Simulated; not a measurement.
# PSb (puckered monolayer): the band gap by level of theory

All numbers come from an electronic-structure code. Values at 0 K without nuclear motion; no magnetic order is allowed, and the phase may be a hypothetical one.

The cell is PSb (puckered monolayer); cell and atoms were relaxed with r2SCAN. The sheet's in-plane cell has a = 4.733 Å, b = 3.802 Å (γ = 90.0°), and its outermost atoms lie 2.75 Å apart along the normal. P has 1 P at 2.19 Å and 2 Sb at 2.57 Å; Sb has 2 P at 2.57 Å and 1 Sb at 2.90 Å.

```cif
data_structure
_symmetry_space_group_name_H-M 'P 1'
_symmetry_Int_Tables_number 1
_cell_length_a 4.7330
_cell_length_b 3.8016
_cell_length_c 29.4362
_cell_angle_alpha 90.000
_cell_angle_beta 90.000
_cell_angle_gamma 90.000
_cell_volume 529.64
loop_
_atom_site_label
_atom_site_type_symbol
_atom_site_fract_x
_atom_site_fract_y
_atom_site_fract_z
_atom_site_occupancy
P1 P 0.04177 0.00000 0.35938 1
Sb1 Sb 0.40273 0.50000 0.36950 1
Sb2 Sb 0.59727 0.50000 0.27596 1
P2 P 0.95823 0.00000 0.28608 1
```
Periodic in the plane only; c spans the vacuum.

Relaxed lattice by functional, symmetry kept:

| functional | k mesh | a (Å) | b (Å) | thickness (Å) |
| --- | --- | --- | --- | --- |
| PBE | 6×6×1 | 4.525 | 3.874 | 2.82 |
| r2SCAN | 6×6×1 | 4.733 | 3.802 | 2.75 |
| PBEsol | 6×6×1 | 4.284 | 3.861 | 2.83 |
| LDA | 6×6×1 | 4.234 | 3.839 | 2.82 |
| HSE06 | 4×4×1 | 4.489 | 3.864 | 2.75 |

Gaps on the r2SCAN cell, each the least over its mesh and the special points:
```tsv
level	k mesh	gap (eV)	kind	edges	least direct gap (eV)
LDA	6×6×1	0.51	indirect	Γ–X (0.77) → Γ	0.74
PBE	6×6×1	0.58	indirect	Γ–X (0.80) → Γ	0.83
PBE+SOC	6×6×1	0.56	indirect	Γ–X (0.77) → Γ	0.83
r2SCAN	6×6×1	0.72	indirect	Γ–X (0.77) → Γ	1.08
r2SCANh	4×4×1	1.10	indirect	Γ–X (0.77) → Γ	1.45
HSE06	4×4×1	1.04	indirect	Γ–X (0.77) → Γ	1.35
HSE06+SOC	4×4×1	1.03	indirect	Γ–X (0.77) → Γ	1.35
PBE0	4×4×1	1.63	indirect	Γ–X (0.77) → Γ	1.88
Hartree-Fock	4×4×1	5.50	indirect	Γ–X (0.77) → Γ	6.33
```
PBE, PBE+SOC, HSE06+SOC: smearing of 0.02 eV; the others have fixed occupations.
Wave cutoffs: 420 eV, 500 eV (r2SCAN, r2SCANh).
Points off the special ones are mesh points or PBE's searched band edges, reused at the other levels.

HSE06 gives an indirect gap of 1.04 eV, from Γ–X (0.77 of the way from Γ) to Γ; the least direct gap is 1.35 eV at Γ–X (0.80 of the way from Γ). Spin-orbit coupling changes the PBE gap by -0.03 eV, to 0.56 eV. Spin-orbit coupling changes the HSE06 gap by -0.02 eV, to 1.03 eV.

r2SCAN covers 30 % of the step from PBE to HSE06. Spin-orbit coupling moves the least or the direct gap by up to 0.02 eV, so it can be left out where a tenth of an eV counts. All these functionals give a gap of the same kind, indirect.

Only the levels marked +SOC include spin-orbit coupling.

The meshes of the hybrids are coarse, so their gaps aren't converged to the digits shown.

Timing: 14 timed runs behind this (inputs of 4 atoms) took 6.4 s to 2.4 min of wall time each (median 33 s), on 2 threads of AMD EPYC 7R13 (Zen 3), plus one NVIDIA H100 GPU for 11 of the runs. Of these: LDA relaxation, 6.4 s on one NVIDIA H100 GPU, with 2 threads; PBE band structure, 9.6 s on 2 threads; r2SCAN single point, 17 s on 2 threads; PBE0 single point, 34 s on one NVIDIA H100 GPU, with 2 threads; r2SCANh single point, 42 s on one NVIDIA H100 GPU, with 2 threads; HSE06 relaxation, 2.4 min on one NVIDIA H100 GPU, with 2 threads. This isn't a like-for-like benchmark. The hosts were shared, and the program was a development build.
